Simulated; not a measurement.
Theory: DFT PBE, scalar-relativistic, plane waves, PAW. All cells share a 420 eV cutoff and Γ-centred k meshes spaced at most about 0.3 Å⁻¹ (about 0.25 or finer for metals, 2π included). No spin polarisation.

Each guess is relaxed in cell and atoms at zero pressure, on a coarse mesh first where it starts far from rest and then on a converged one. The steps can't lower the symmetry of the start, but it can rise. Energies are static (0 K, no zero-point motion).

Two unrelaxed guesses for Ti3C2:

Guess 1.

```xyz
5
Lattice="4.3311 0.0000 0.0000 -2.1656 3.7508 0.0000 0.0000 0.0000 4.6095" Properties=species:S:1:pos:R:3 pbc="T T T"
Ti    0.0000    2.5006    2.6397
Ti    2.1656    1.2503    2.6397
Ti    0.0000    0.0000    2.0998
C     0.0000    2.5006    0.4828
C     2.1656    1.2503    0.4828
```

Guess 2.

```xyz
5
Lattice="4.6430 0.0000 0.0000 -2.3215 4.0210 0.0000 0.0000 0.0000 4.0841" Properties=species:S:1:pos:R:3 pbc="T T T"
Ti    3.2842    0.7845    2.0421
Ti    2.3215    2.4520    2.0421
Ti    1.3588    0.7845    2.0421
C     0.0000    2.6807    0.0000
C     0.0000    2.6807    2.0421
```

Question: Do they relax into the same structure? If not, which is lower?

Answer: No. Guess 1 ends lower, by 38 meV/atom. Guess 1: P6mm at 15.0 Å³/atom → P6/mmm at 13.0 Å³/atom; Guess 2: P-6m2 at 15.2 Å³/atom → P6/mmm at 12.7 Å³/atom. Counting C atoms around Ti (those within 1.25 times the shortest such distance or 1.15 times the sum of covalent radii; a plus sign parts nearer from farther groups; a slash parts the counts of unlike sites), the end of guess 1 has Ti 2/6 and the end of guess 2 has Ti 2+4. The end of guess 2 holds C–C chains (shortest 1.36 Å); in the end of guess 1 the shortest C–C distance is 2.47 Å. End of guess 1. Conventional cell: a = 4.283 Å, c = 4.080 Å. Ti on a site of symmetry -6m2 is surrounded by 2 C at 2.04 Å and 3 Ti at 2.47 Å; around Ti on a site of symmetry 6/mmm lie 6 C at 2.47 Å; C is surrounded by 2 Ti at 2.04 Å, 3 C at 2.47 Å and 3 Ti at 2.47 Å. End of guess 2. Conventional cell: a = 5.193 Å, c = 2.720 Å. Around Ti lie 6 Ti at 2.60–2.72 Å, 2 C at 2.60 Å and 4 C at 2.93 Å; around C on its first site lie 2 C at 1.36 Å, 2 C at 2.72 Å and 12 Ti at 2.93 Å; C on its second site is surrounded by 2 C at 1.36 Å and 6 Ti at 2.60 Å.

Ends held by symmetry can be saddle points. Neither end is the lowest form computed: that has space group P-3m1 (No. 164) and lies 1.61 eV/atom below the better end. Even the lowest of the cells shown lies +0.87 eV/atom against the elements. Some structure types and database cells were kept out of the candidates from the start, so a known form may be missing.
